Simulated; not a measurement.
Theory: DFT PBE, scalar-relativistic, plane waves, PAW. Settings: cutoff 420 eV, Γ-centred meshes spaced at most about 0.3 Å⁻¹, and about 0.25 Å⁻¹ or finer for metals (2π included), Gaussian smearing. No spin polarisation.

These are static total energies at zero pressure.

Compare these two cells of Sc4SiS2, each relaxed at this level.

A.

```
CELL_PARAMETERS angstrom
3.66225 -5.21597 0.00000
3.66225 5.21597 0.00000
0.00000 0.00000 3.72052
ATOMIC_POSITIONS crystal
Sc 0.75162 0.24838 0.00000
Sc 0.25351 0.25351 0.50000
Sc 0.74649 0.74649 0.50000
Sc 0.24838 0.75162 0.00000
Si 0.00000 0.00000 0.00000
S 0.50000 0.00000 0.50000
S 0.00000 0.50000 0.50000
```

B.

```
CELL_PARAMETERS angstrom
1.80515 1.04221 12.27223
-1.80515 1.04221 12.27223
0.00000 -2.08441 12.27223
ATOMIC_POSITIONS crystal
Sc 0.86871 0.86871 0.86871
Sc 0.62042 0.62042 0.62042
Sc 0.13129 0.13129 0.13129
Sc 0.37958 0.37958 0.37958
Si 0.00000 0.00000 0.00000
S 0.24424 0.24424 0.24424
S 0.75577 0.75577 0.75577
```

Task: Which is lower in energy, and by how much?

Result: A is lower, by 54 meV/atom. A has space group Cmmm (No. 65), 20.3 Å³/atom and no gap on its mesh; B has space group R-3m (No. 166), 19.8 Å³/atom and no gap. Counting S or Si atoms around Sc (for each partner element, those within 1.25 times its shortest distance or 1.15 times the sum of covalent radii, where it is the nearest in units of that sum or under 1.3; a slash parts the counts of unlike sites), A has Sc 4/5 and B has Sc 3/6. In A, around Sc on a site of symmetry m2m lie 1 Si at 2.59 Å and 4 S at 2.61 Å; Si is surrounded by 6 Sc at 2.59–2.63 Å; around S lie 6 Sc at 2.61 Å; 1 more site not described. In B, Sc on its first site is surrounded by 3 S at 2.60 Å; around Si lie 6 Sc at 2.69 Å; around S lie 6 Sc at 2.60–2.61 Å; 1 more site not described. Both come from invented guesses.

Cells relaxed within their symmetry can be saddle points.
